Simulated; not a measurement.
SrHfO3: Electric field gradients

The cell is a structure deposited in the COD whose atoms were relaxed with PBE, the cell held.

```cif
data_SrHfO3
_symmetry_space_group_name_H-M 'Cmcm'
_symmetry_Int_Tables_number 63
_cell_length_a 8.1741
_cell_length_b 8.1974
_cell_length_c 8.1797
_cell_angle_alpha 90.000
_cell_angle_beta 90.000
_cell_angle_gamma 90.000
loop_
_atom_site_label
_atom_site_type_symbol
_atom_site_symmetry_multiplicity
_atom_site_Wyckoff_symbol
_atom_site_fract_x
_atom_site_fract_y
_atom_site_fract_z
Sr1 Sr 4 c 0.5000 0.4885 0.2500
Sr3 Sr 4 c 0.5000 0.9932 0.2500
Hf Hf 8 d 0.2500 0.2500 0.0000
O9 O 8 g 0.2956 0.2548 0.2500
O13 O 8 f 0.5000 0.7130 0.0435
O17 O 8 e 0.2904 0.0000 0.0000
```

One atom of each set is listed; the run and its k-mesh use a cell of 20 atoms with edges of 5.79, 5.79, 8.18 Å.

Method: Kohn–Sham DFT, r2SCAN, plane waves and PAW, scalar-relativistic, 500 eV cutoff, Γ-centred 4×4×3 k-points, Fermi–Dirac smearing 0.02 eV.

V_zz is the principal component of the electric field gradient with the largest magnitude, η = (V_xx − V_yy)/V_zz and C_Q = eQV_zz/h.

Sr-87: I = 9/2, Q = 305.0 mb; Hf-179: I = 9/2, Q = 3793 mb; O-17: I = 5/2, Q = -25.58 mb. Quadrupole moments are those of Pyykkö's year-2017 table.

(1) Give the quadrupolar parameters of the distinct sites.

## Answers

(1) 

```
site  atoms                                           first shell  V_zz (10²¹ V/m²)     η  C_Q (MHz)
 Sr1      2           4 O at 2.50–2.54 Å; also 8 O at 2.91–3.26 Å             -9.21  0.64      -67.9
 Sr3      2                                   12 O at 2.67–3.40 Å              2.95  0.98       21.8
  Hf      4                                    6 O at 2.08–2.10 Å              4.31  0.70        395
  O9      4  2 Hf at 2.08 Å, angle 159°; also 4 Sr at 2.54–3.26 Å              0.62  0.22     -0.381
 O13      4  2 Hf at 2.10 Å, angle 154°; also 3 Sr at 2.50–2.91 Å             -1.10  0.58      0.682
 O17      4  2 Hf at 2.08 Å, angle 162°; also 4 Sr at 2.67–3.13 Å             -0.67  0.37      0.414
```

At O13 V_zz points along the bisector of its two bonds (within 3°). At O17 V_zz points along the line of its two bonds (within 11°).

Without spin–orbit coupling the gradients at and beside Hf can be off by some per cent, at some sites by more. The database positions were far from equilibrium, so the relaxed structure may not be the compound's real one. Where η is near 1 the sign of V_zz means little.

The run took 63 s of wall time (63 s of CPU time) and 1.4 GiB at its peak, on 1 thread of Intel Xeon Platinum 8488C (Sapphire Rapids) (x86_64; 2 cores open to the job, memory cap 3.0 GiB, no GPU), a shared host with a load of 0.5 a core.
